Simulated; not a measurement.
Level of theory: DFT PBE, scalar-relativistic, plane waves, PAW. Settings: cutoff 420 eV, Γ-centred meshes spaced at most about 0.3 Å⁻¹, and about 0.25 Å⁻¹ or finer for metals (2π included), Gaussian smearing. No spin polarisation.

All energies are static (0 K, no zero-point motion).

Problem. Which of these relaxed structures of HfB3N is the lowest in energy?
1. Space group P-1 (No. 2), triclinic, a = 3.868 Å, b = 4.300 Å, c = 6.299 Å, α = 70.4°, β = 86.2°, γ = 72.3°. Hf has 2 N at 2.21–2.29 Å and 11 B at 2.42–2.78 Å; B on its first site has 1 N at 1.55 Å, 2 B at 1.72–1.77 Å, 4 Hf at 2.50–2.63 Å, 1 B at 2.56 Å and 1 B at 2.70 Å; B on its second site is surrounded by 1 N at 1.56 Å, 2 B at 1.77–1.83 Å, 4 Hf at 2.43–2.63 Å, 1 N at 2.59 Å, 2 B at 2.70–2.75 Å and 1 N at 2.74 Å; around N lie 3 B at 1.54–1.56 Å and 2 Hf at 2.21–2.29 Å; 1 more site not described.
2. Space group R32 (No. 155), trigonal, a = 6.288 Å, c = 4.394 Å. Around Hf lie 2 N at 2.20 Å and 12 B at 2.54–2.68 Å; B has 1 N at 1.53 Å, 2 B at 1.77 Å, 4 Hf at 2.54–2.68 Å and 2 B at 2.64 Å; around N lie 3 B at 1.53 Å and 2 Hf at 2.20 Å.

Solution. 1. The other, cell 2, lies 138 meV/atom higher. Counting B or N atoms around Hf (for each partner element, those within 1.25 times its shortest distance or 1.15 times the sum of covalent radii, where it is the nearest in units of that sum or under 1.3): cell 1 has Hf 13; cell 2 has Hf 14. Cell 1 and cell 2 both hold B–B chains. Both come from invented guesses. The lowest form computed isn't among them: it has space group C2/m (No. 12), 9.8 Å³/atom and lies 15 meV/atom below the best shown.

Spin–orbit coupling, which can matter for Hf, is left out. Cells relaxed within their symmetry can be saddle points. Some candidate types were left out of the draw beforehand, so a known form may be missing.
